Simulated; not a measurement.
This Zr2TiC3 structure is the end of a relaxation. The cell was found from a structure generator's guess, not taken from experiment.

Method: DFT PBE, scalar-relativistic, plane waves, PAW. Cutoff 420 eV, Γ-centred mesh, Gaussian smearing, no spin polarisation.

```
CELL_PARAMETERS angstrom
3.25345 0.00000 0.00000
-1.62673 2.81757 0.00000
0.00000 0.00000 7.92590
ATOMIC_POSITIONS crystal
Zr 0.66667 0.33333 0.17360
Zr 0.33333 0.66667 0.82640
Ti 0.00000 0.00000 0.50000
C 0.66667 0.33333 0.65314
C 0.00000 0.00000 0.00000
C 0.33333 0.66667 0.34686
```

Energies over the elements count from the elements' standard structures at the same level, with no fitted energy shifts.

Problem. What space group does it have?

Solution. P-3m1 (No. 164), with Zr and Ti ordered on rock salt sites. Conventional cell: a = 3.253 Å, c = 7.926 Å. Around Zr lie 6 C at 2.33 Å and 3 Ti at 3.20 Å; around Ti lie 6 C at 2.24 Å and 6 Zr at 3.20 Å; C on a site of symmetry 3m is surrounded by 3 Ti at 2.24 Å and 3 Zr at 2.33 Å; around C on a site of symmetry -3m lie 6 Zr at 2.33 Å.

Problem. How far does it lie from the elements in energy?

Solution. −0.80 eV/atom. Whether it is stable depends on the other phases of the system, which aren't compared here.

Problem. Is it a metal?

Solution. Yes, bands cross the Fermi level on the 12×12×6 mesh.

The last run used a 12×12×6 mesh (in the run's order of axes) for its 6-atom cell and Gaussian smearing of 0.10 eV. The reference form of C is held partly by dispersion forces, which this level lacks. A later test with randomly moved atoms came back to the same energy, though modes that don't fit the test's cell weren't probed.

Wall-clock times with 6 atoms in the input, where recorded: PBE single point (2 runs), 1.1 to 3.3 s each; PBE cell relaxation (2 runs), 7.8 to 24 s each. They ran on one thread of Intel Xeon 6975P-C (Granite Rapids). Launch command: `dft run input.yaml --threads 1 --pin off --max-ram 2560MiB --backend cpu --events-out ev --progress --plain --runs-dir out`. This isn't a like-for-like benchmark. The hosts were shared, and the program was a development build.
